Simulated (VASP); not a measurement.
# YN: single point with r2SCAN

YN:

```
Y N
1.0
     3.96301    0.00000    0.00000
    -1.98150    3.43207    0.00000
     0.00000    0.00000    4.94062
Y N
2 2
Direct
  0.33333 0.66667 0.25000
  0.66667 0.33333 0.75000
  0.66667 0.33333 0.25000
  0.33333 0.66667 0.75000
```

The cell was built by a generator and needn't be a form met in nature.

The cell isn't the ideal one: epitaxial_xy strain -1.4%.

| Quantity | Value |
| --- | --- |
| Program | VASP 6.6.1 |
| Task | single point |
| Functional | r2SCAN |
| Potentials or basis | VASP PAW PBE potentials, release 64 (Y_sv, N) |
| Cutoff | 520 eV |
| k mesh | 12 × 12 × 6 |
| Occupations | gaussian, width 0.01 eV |
| Spin | no spin polarisation |

```
Pressure               : 3.0 GPa
Band gap on the k mesh : 1.13 eV, indirect (least direct gap 1.29 eV)
```

Stress tensor (GPa, compression positive):
```
4.44 0.00 0.00
0.00 4.44 0.00
0.00 0.00 0.07
```

Levels at points of the mesh, in eV from the valence-band top:
```tsv
k point	band 12	band 13	band 14	band 15	band 16	band 17	band 18	band 19	band 20	band 21
(0.00, 0.00, 0.00)	-2.27	-2.02	-2.02	-1.32	0.00	2.51	3.70	3.70	5.51	6.74
(0.50, 0.00, 0.00)	-1.61	-1.29	-1.26	-0.94	-0.56	2.57	3.19	3.39	6.08	6.08
(0.00, 0.00, 0.50)	-2.43	-2.36	-2.36	-2.36	-2.36	4.07	4.07	6.16	6.16	6.16
(0.50, 0.00, 0.50)	-3.17	-1.87	-1.87	-1.04	-1.04	3.82	3.82	5.38	5.38	6.61
```

Run time: 4.1 min on 1 thread of AMD EPYC 9R45 96-Core Processor (Zen 5), with other jobs on the host, peak memory 0.25 GiB.

Caveat: the PAW data sets were made with another functional, which shifts forces and pressure a little. A k mesh can miss the band edges.
